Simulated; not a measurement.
# Energy ranking of Si₃Ge₂Pt structures

Level of theory: DFT PBE, scalar-relativistic, plane waves, PAW. Settings: cutoff 420 eV, Γ-centred meshes spaced at most about 0.3 Å⁻¹, and about 0.25 Å⁻¹ or finer for metals (2π included), Gaussian smearing. No spin polarisation.

Energies over the elements count from the elements' standard structures at the same level, with no fitted energy shifts.

These are static total energies at zero pressure. Only the structures computed here compete, so a lower one can exist. These runs have no spin–orbit coupling, which can matter for Pt.

Invented guesses were relaxed alike, and ends that match in structure were merged. ΔE counts from the first row. Coordination counts Ge atoms around Pt and Si (those within 1.25 times the shortest such distance or 1.15 times the sum of covalent radii; a plus sign parts nearer from farther groups; the shortest distance is added where it is long for a bond; a slash parts the counts of unlike sites). The ends were matched against large subsets of the Crystallography Open Database and the Materials Project, so a missing match doesn't prove that a structure is unreported.

```
#             reached from  type and space group  atoms  Å³/atom                                coordination  ΔE (meV/atom)  gap on mesh (eV)  in databases
1  Ti3SiC2 type (P6_3/mmc)    P6_3/mmc (No. 194)     12     17.4                     Si 3/6, Pt 6 from 3.8 Å              0              0.00      no match
2              random cell         Cmmm (No. 65)      6     20.4                     Si 4/8 from 3.6 Å, Pt 4            349              0.00      no match
3   LaCu2Ni3 type (P6/mmm)      P6/mmm (No. 191)      6     18.3                       Si 4 from 3.1 Å, Pt 6            409              0.00      no match
4              random cell      P4/mmm (No. 123)      6     20.7  Si 1/2+8+8 from 4.9 Å, Pt 2+8+8 from 4.9 Å            461              0.00      no match
5              random cell      P6/mmm (No. 191)      6     29.8         Si 6 from 3.6 Å/12 from 5.3 Å, Pt 6            851              0.00      no match
```

The lowest: Space group P6_3/mmc (No. 194), hexagonal, a = 3.610 Å, c = 18.529 Å. Around Si on a site of symmetry 3m lie 3 Pt at 2.50 Å, 3 Ge at 2.72 Å and 1 Si at 2.76 Å; around Si on a site of symmetry -3m lie 6 Ge at 2.57 Å; Ge has 6 Si at 2.57–2.72 Å; around Pt lie 6 Si at 2.50 Å. Its energy over the elements is +0.08 eV/atom. The separate elements lie lower, so it is unstable against them. An observed structure of this formula, if there is one, may be missing.

```
CELL_PARAMETERS angstrom
3.61049 0.00000 0.00000
-1.80524 3.12677 0.00000
0.00000 0.00000 18.52878
ATOMIC_POSITIONS crystal
Si 0.33333 0.66667 0.17542
Si 0.66667 0.33333 0.67542
Si 0.33333 0.66667 0.32458
Si 0.66667 0.33333 0.82458
Si 0.00000 0.00000 0.00000
Si 0.00000 0.00000 0.50000
Ge 0.33333 0.66667 0.58140
Ge 0.66667 0.33333 0.08140
Ge 0.33333 0.66667 0.91860
Ge 0.66667 0.33333 0.41860
Pt 0.00000 0.00000 0.25000
Pt 0.00000 0.00000 0.75000
```

The second: Space group Cmmm (No. 65), orthorhombic, a = 5.417 Å, b = 9.699 Å, c = 4.655 Å. Around Si on a site of symmetry m2m lie 1 Si at 2.41 Å, 1 Pt at 2.43 Å and 2 Si at 2.71 Å; around Si on a site of symmetry mmm lie 2 Si at 2.41 Å, 4 Ge at 2.67 Å and 2 Pt at 2.71 Å; Ge is surrounded by 2 Ge at 2.64–2.78 Å, 2 Si at 2.67 Å and 2 Pt at 2.71 Å; Pt has 2 Si at 2.43 Å, 2 Si at 2.71 Å and 4 Ge at 2.71 Å. The shortest distance is 2.50 Å (Si–Pt) in the first and 2.41 Å (Si–Si) in the second. The second holds Si–Si units of three or more atoms (shortest 2.41 Å) and Ge–Ge chains (shortest 2.64 Å); in the first the shortest Si–Si distance is 2.76 Å, near bonding range too and the shortest Ge–Ge distance is 3.61 Å. Shaken at random and relaxed again, row 1 came back. Cells without such a test can be saddle points.

```yaml
crystal:
  lattice:
    - [2.70867, -4.84928, 0.00000]
    - [2.70867, 4.84928, 0.00000]
    - [0.00000, 0.00000, 4.65484]
  atoms:
    - { symbol: Si, position: [0.75105, 0.24895, 0.00000] }
    - { symbol: Si, position: [0.24895, 0.75105, 0.00000] }
    - { symbol: Si, position: [0.00000, 0.00000, 0.00000] }
    - { symbol: Ge, position: [0.75660, 0.75660, 0.50000] }
    - { symbol: Ge, position: [0.24340, 0.24340, 0.50000] }
    - { symbol: Pt, position: [0.50000, 0.50000, 0.00000] }
```

Some types were kept out of the candidates beforehand, so the set may lack a known form.
